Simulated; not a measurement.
Level of theory: DFT PBE, scalar-relativistic, plane waves, PAW. All cells share a 420 eV cutoff and Γ-centred k meshes spaced about 0.3 Å⁻¹ or finer (0.25 for metals, 2π included). No spin polarisation.

All energies are static (0 K, no zero-point motion).

Two forms of Ge2Sb2Te were relaxed alike.

A.

```cif
data_structure
_symmetry_space_group_name_H-M 'Imm2'
_symmetry_Int_Tables_number 44
_cell_length_a 4.2145
_cell_length_b 12.4197
_cell_length_c 6.0541
_cell_angle_alpha 90.000
_cell_angle_beta 90.000
_cell_angle_gamma 90.000
_cell_volume 316.89
loop_
_atom_site_label
_atom_site_type_symbol
_atom_site_symmetry_multiplicity
_atom_site_Wyckoff_symbol
_atom_site_fract_x
_atom_site_fract_y
_atom_site_fract_z
_atom_site_occupancy
Ge1 Ge 4 d 0.00000 0.33075 0.00725 1
Sb1 Sb 4 d 0.00000 0.13966 0.22918 1
Te1 Te 2 b 0.50000 0.00000 0.77714 1
```

B.

```cif
data_structure
_symmetry_space_group_name_H-M 'P-3m1'
_symmetry_Int_Tables_number 164
_cell_length_a 4.1028
_cell_length_b 4.1028
_cell_length_c 9.1242
_cell_angle_alpha 90.000
_cell_angle_beta 90.000
_cell_angle_gamma 120.000
_cell_volume 133.01
loop_
_atom_site_label
_atom_site_type_symbol
_atom_site_symmetry_multiplicity
_atom_site_Wyckoff_symbol
_atom_site_fract_x
_atom_site_fract_y
_atom_site_fract_z
_atom_site_occupancy
Ge1 Ge 2 d 0.66667 0.33333 0.79872 1
Sb1 Sb 2 d 0.33333 0.66667 0.61584 1
Te1 Te 1 a 0.00000 0.00000 0.00000 1
```

Question: Which is lower in energy, and by how much?

Answer: A is lower, by 43 meV/atom. A has space group Imm2 (No. 44), 31.7 Å³/atom and no gap on its mesh; B has space group P-3m1 (No. 164), 26.6 Å³/atom and no gap. Counting all near atoms (for each partner element, those within 1.25 times its shortest distance or 1.15 times the sum of covalent radii, where it is the nearest in units of that sum or under 1.3; a plus sign parts groups by distance over the sum of covalent radii), A has Ge 4, Sb 3+1+2, Te 2 and B has Ge 6, Sb 6, Te 6. The lower one is the more open, so pressure narrows the difference. Even the lower one lies +0.08 eV/atom against the reference forms of the elements (uncorrected), so neither is stable at this level. Both come from trial cells of a structure search.

Spin–orbit coupling, which can matter for Sb and Te, is left out. Cells relaxed within their symmetry can be saddle points.

Of two of the runs behind this (PBE cell relaxation; inputs of 5 atoms), the shorter needed 2 min of wall time and the longer 7 min, on one thread of Intel Xeon Platinum 8488C (Sapphire Rapids). Launch command: `dft run input.yaml --threads 1 --pin off --max-ram 2560MiB --backend cpu --events-out ev --progress --plain --runs-dir out`. The hosts were shared, so the times are rough. The program was a development build.
